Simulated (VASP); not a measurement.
A run of VASP 6.6.1 is set up as follows.

The input INCAR:

```
SYSTEM = TmN
ALGO     = Fast           ! electronic algorithm
EDIFF    = 1E-6           ! SCF threshold, eV
ENCUT    = 520            ! plane-wave cutoff, eV
GGA      = CA             ! functional
ISIF     = 2              ! what is computed and relaxed
ISMEAR   = 0              ! smearing method
ISPIN    = 2              ! spin polarisation
LASPH    = .TRUE.         ! aspherical terms in the spheres
LCHARG   = .FALSE.        ! write CHGCAR
LDAU     = .TRUE.         ! DFT+U
LDAUJ    = 0 0          
LDAUL    = 3 -1           ! shell
LDAUPRINT= 1            
LDAUTYPE = 2            
LDAUU    = 2 0            ! U, eV
LMAXMIX  = 6              ! l up to which the mixer works
LORBIT   = 11             ! projections on sites
LREAL    = .FALSE.        ! projectors in reciprocal space
LWAVE    = .FALSE.        ! write WAVECAR
MAGMOM   = 2 0            ! initial moments
NBANDS   = 25             ! bands
NELM     = 150            ! most SCF steps
NUPDOWN  = 0              ! fixed moment
PREC     = Accurate       ! precision mode
SIGMA    = 0.05           ! smearing width, eV
```

KPOINTS

```
k-points
0
G
  7 7 7
  0 0 0
```

The input POSCAR:

```
TmN
1.0
    0.0000000000      2.4044996600      2.4044996600
    2.4044996600      0.0000000000      2.4044996600
    2.4044996600      2.4044996600      0.0000000000
Tm N
1 1
Direct
    0.5000000000      0.5000000000      0.5000000000
    0.0000000000      0.0000000000      0.0000000000
```

Potentials or basis: VASP PAW PBE potentials, release 64 (Tm, N).

The run is started by

```bash
$ cat potpaw_PBE.64/Tm/POTCAR potpaw_PBE.64/N/POTCAR > POTCAR
$ mpirun -np 1 vasp_std > vasp.out
```

Estimate the pressure.

-9.5 GPa.

Eigenvalues of the final occupation matrices:
```
    site  spin  trace                         eigenvalues
site 1 f     1   6.20  0.76 0.76 0.76 0.98 0.98 0.98 0.98
site 1 f     2   6.20  0.79 0.79 0.79 0.95 0.95 0.95 0.98
```

Caveat: the magnetic or orbital state may not be the lowest; the moment is held away from its start; the PAW data sets were made with another functional, which shifts forces and pressure a little; spin-orbit coupling is left out, which moves the levels of the heavy elements; the total moment is fixed, so each spin has its own Fermi level. The state reached can hang on the start; a lower one may exist.

Run time: the LDA+U single point behind this (2 atoms in its input) took 84 s of wall time on one MPI rank of Intel Xeon 6975P-C (Granite Rapids). The host was shared, so the time is rough.
